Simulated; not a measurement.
Input and output of a single-point calculation on an ordered 4-atom cell of ZnCdSe2 on the wurtzite lattice (P3m1) (HSE06). The cell was relaxed beforehand with r2SCAN.

```yaml
crystal:
  lattice:
    - [4.1543431664, 0.0, 0.0]
    - [-2.0771715832, 3.5977667182, 0.0]
    - [0.0, 0.0, 6.8821838213]
  atoms:
    - { symbol: Zn, position: [0.3333333333, 0.6666666667, -0.0011288016] }
    - { symbol: Cd, position: [0.6666666667, 0.3333333333, 0.5058625955] }
    - { symbol: Se, position: [0.3333333333, 0.6666666667, 0.3549225747] }
    - { symbol: Se, position: [0.6666666667, 0.3333333333, 0.8903436314] }
kpoints:
  mp_grid: { grid: [6, 6, 4] }
  band_path:
    path:
      - [0.0, 0.0, 0.0]
      - [0.5, 0.0, 0.0]
      - [0.3333333333, 0.3333333333, 0.0]
      - [0.0, 0.0, 0.5]
      - [0.5, 0.0, 0.5]
      - [0.3333333333, 0.3333333333, 0.5]
    npoints: 1
hamiltonian:
  xc: hse06
scf:
  occupations: { method: fixed }
  n_extra_bands: 5
output:
  forces: true
  stress: true
  eigenvalues: true
```

The output follows, shortened, with numbered blanks.
```
Pseudopotential: Zn, paw, valence charge 12, recommended cutoff 420 eV (normal)
Pseudopotential: Cd, paw, valence charge 20, recommended cutoff 420 eV (normal)
Pseudopotential: Se, paw, valence charge 16, recommended cutoff 420 eV (normal)
Functional definition: HSE06
Crystal: 4 atoms, lattice volume = 102.864 Å³
[1]
Bands: 37, of which v1, the nominal top of the filled ones, is band 32 counted from 1 (31 counted from 0)
Symmetry: 6 space group operations
Space group: P3m1 (ITA 156)
k-points: 24 of 144 (time reversal used)
[warm-up without exact exchange]
SCF 1 stopped early in 3 iterations: F = -22514.200512 eV  dr2 = 3.60e-5
[exact exchange on]
Exchange kernel: α = 0.2500, screened, ω = 0.2079 Å⁻¹, Wigner–Seitz truncation, v(0) = 1046.8413 eV·Å³, q-mesh 6×6×4
SCF 2 stopped early in 7 iterations: F = -22521.208579 eV  dr2 = 4.40e-6
hybrid outer 1: dexx = +2.360e-2 eV, tail = 1.53e-4 eV
SCF 3 converged in 7 iterations: F = -22521.208474 eV  dr2 = 3.50e-10
hybrid outer 2: dexx = +1.778e-6 eV, tail = 7.17e-8 eV, Δε = 4.13e-3 eV, ΔF = 6.55e-3 eV/Å
SCF 4 converged in 2 iterations: F = -22521.208474 eV  dr2 = 3.27e-10
hybrid outer 3: dexx = +7.745e-10 eV, tail = 1.03e-9 eV, Δε = 1.69e-4 eV, ΔF = 1.38e-4 eV/Å
hybrid SCF converged: 3 outer / 16 inner (+3 warm-up)
Free energy (F): -22521.208474 eV
Fermi energy:    6.527554 eV
--- Forces (eV/Å), atoms counted from 1 ---
[2]
--- Stress (GPa, compression-positive) ---
        0.641978       0.000000       0.000000
        0.000000       0.641978       0.000000
        0.000000       0.000000       0.558701
  P = ⅓ Tr σ = 0.6142 GPa (6.142 kbar)
--- Band table (eV; the first three rows and the last of 24) ---
  k-point 0: bands = […, 1.3467, 5.4885, 5.4885, 6.2649, 6.5276, 6.5276, 8.2520, 9.8409, 13.2506, 13.2506, …]
  k-point 1: bands = […, 1.9521, 5.0855, 5.5799, 5.5799, 6.4137, 6.4137, 9.1766, 10.0310, 12.9835, 13.3306, …]
  k-point 2: bands = […, 3.2760, 3.4657, 5.7053, 5.7053, 6.2661, 6.2661, 9.6531, 10.4315, 12.7364, 13.4699, …]
  k-point 23: bands = […, 1.5288, 2.0496, 3.3609, 3.8806, 5.0365, 5.2120, 11.0720, 11.2523, 12.8769, 13.5082, …]
```

Question: Give the withheld lines. They hold the forces, cutoff and plane waves at Γ.

Answer:
```
[1]
Basis set: ecut = 420 eV, 1985 PW (Γ)
[2]
  atom   1  Zn      0.00000      0.00000    -0.01958
  atom   2  Cd      0.00000      0.00000    -0.01213
  atom   3  Se      0.00000      0.00000      0.09995
  atom   4  Se      0.00000      0.00000    -0.06827
```

The HSE06 gap is direct at Γ: 1.72 eV. Edges are sought over the mesh and the listed points. With the atoms held, the mean pressure is +0.6 GPa (compression positive). The stress of a hybrid is loosely converged here. The largest force is 0.10 eV/Å.

Run as `dft run input.yaml --threads 2 --pin off --max-ram 2211MiB --backend cpu --events-out ev --progress --plain --runs-dir out`.

Question: What wall time did it need on 2 threads of Arm Neoverse N1 (shared host), and what peak of host memory did it reach?

Answer: About 7.5 min, with a peak of 1.8 GiB.

These are computed values for a spin-unpolarised cell that may be hypothetical; none is a measurement.

Spin-orbit coupling is left out.

The meshes of the hybrids are coarse, so their gaps aren't converged to the digits shown.
